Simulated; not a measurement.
All cells below were computed with PBE (plane-wave PAW, no spin polarisation, atoms fixed as given).

Problem. Rank them by the largest force on an atom, smallest first.
A.
YGa2Ir2 (420 eV, 9×9×9 mesh on the cell that ran, as a rule the primitive one, fermi-dirac 0.1 eV)
Space group I4/mmm (No. 139). a = 4.180 Å, b = 4.180 Å, c = 10.223 Å, α = 90.00°, β = 90.00°, γ = 90.00°
| atom | site | symmetry | x | y | z |
| --- | --- | --- | --- | --- | --- |
| Y | 2a | 4/mmm | 0.0000 | 0.0000 | 0.0000 |
| Ir | 4d | -4m2 | 0.5000 | 0.0000 | 0.7500 |
| Ga | 4e | 4mm | 0.5000 | 0.5000 | 0.8750 |
B.
GaSiTe3 (420 eV, 6×6×5 mesh on the cell that ran, as a rule the primitive one, fermi-dirac 0.1 eV)
Space group P3 (No. 143). a = 6.857 Å, b = 6.857 Å, c = 6.914 Å, α = 90.00°, β = 90.00°, γ = 120.00°
```csv
atom,site,symmetry,x,y,z
Ga,1a,3..,0.0000,0.0000,0.4999
Si,1b,3..,0.3333,0.6667,0.3382
Te,3d,1,0.6733,0.6667,0.2340
```
C.
Mo2PS4 (420 eV, 7×7×4 mesh on the cell that ran, as a rule the primitive one, fermi-dirac 0.1 eV)
```cif
data_structure
_symmetry_space_group_name_H-M 'C2/m'
_symmetry_Int_Tables_number 12
_cell_length_a 12.9674
_cell_length_b 3.3470
_cell_length_c 6.0230
_cell_angle_alpha 90.000
_cell_angle_beta 115.498
_cell_angle_gamma 90.000
_cell_volume 235.95
loop_
_atom_site_label
_atom_site_type_symbol
_atom_site_symmetry_multiplicity
_atom_site_Wyckoff_symbol
_atom_site_fract_x
_atom_site_fract_y
_atom_site_fract_z
_atom_site_occupancy
P1 P 2 a 0.00000 0.00000 0.00000 1
S1 S 4 i 0.86220 0.50000 0.02280 1
S2 S 4 i 0.60450 0.50000 0.44110 1
Mo1 Mo 4 i 0.75690 0.50000 0.30950 1
```

Solution. A (0.64 eV/Å), B (0.83 eV/Å), C (1.19 eV/Å).

Origins: Mo2PS4, a known structure type with other elements, at an estimated volume; GaSiTe3, a known structure type with other elements, at an estimated volume; YGa2Ir2, a known structure type with other elements, at an estimated volume. Caveats for one or more cells: many states at the Fermi level without spin polarisation, so a magnetic state may lie lower; the exchange-correlation potential is rough where the density is thin.

Run times: 3 timed runs behind this (inputs of 5 to 7 atoms) took 66 s to 3.1 min of wall time each, on one thread (processor not recorded). The program was a development build.
